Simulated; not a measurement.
**Bi started on a Sn site and a Te vacancy, 7.03 Å apart on the ideal sites in rocksalt SnTe, 63 atoms, charge −1**

All numbers come from an electronic-structure code (PAW, plane waves, no spin–orbit coupling) at the single k point (¼, ¼, ¼) without its symmetry partners. The atoms were relaxed with PBEsol in a fixed cell; other functionals are single points on those atoms unless said otherwise. The valence top and gap of the host come from the perfect supercell at Γ, which can miss a band edge that doesn't fold there, PBEsol gap 0.17 eV, r²SCAN gap 0.02 eV. The charge correction uses an assumed dielectric constant of 400.

Cell: a = 12.569 Å, b = 12.569 Å, c = 12.569 Å, α = 90.00°, β = 90.00°, γ = 90.00°.

Nearest atoms after relaxation, from the placed atom (for vacancies from the middle of the vacant sites): Te at 3.05 Å, Te at 3.07 Å, Te at 3.13 Å, Te at 3.22 Å, Te at 3.24 Å, Te at 3.25 Å.

Chemical potentials μ are those of reference phases of the elements at zero temperature by the same functional (the usual solids, diamond for C, grey Sn, and the molecules H2, N2, O2, F2, Cl2, Br2 and S8).

```tsv
functional	E(defect) − E(host) − Σ nμ + q·E_VBM (eV)	monopole (eV)	alignment (eV)	formation energy at E_F = VBM (eV)	moment (μB)	wall time, shared host
PBEsol	1.54	0.00	0.18	1.72	0 (no spin)	21 s on NVIDIA GB200 (relaxation)
r²SCAN	0.91	0.00	0.19	1.10	0 (no spin)	6.3 s on NVIDIA GB200
```

Task: How does the monopole term follow by hand for this cubic cell?

Result: q²·α·e²/(4πε₀)/(2εL) with the Madelung constant α = 2.837 and e²/4πε₀ = 14.40 eV·Å: 1 × 2.837 × 14.40 / (2 × 400 × 12.569) = 0.00 eV.

r²SCAN one-electron levels near the gap (the ten most localised at most), from the host's valence top, not corrected for the charge's images:

| level (eV) | spin | filling | atoms sharing it | element of the atom with most weight |
| --- | --- | --- | --- | --- |
| -0.09 | both | 0.00 | 28.5 | spread |
| 0.30 | both | 0.00 | 14.7 | Bi |
| 0.32 | both | 0.00 | 21.6 | spread |

The charge may sit partly in a band of the host, at the cell's one k point and not at the band edge; then the formation energy is too high and the charge correction doesn't apply as it stands.

The runs had no spin polarisation though PBEsol leaves holes or close levels at the Fermi level; a state of higher spin may be lower.

All elements are taken at their own reference at once; growth conditions shift these energies, within the limits that competing phases set.

One k point and a cell of this size can leave errors of several tenths of an eV in such numbers.
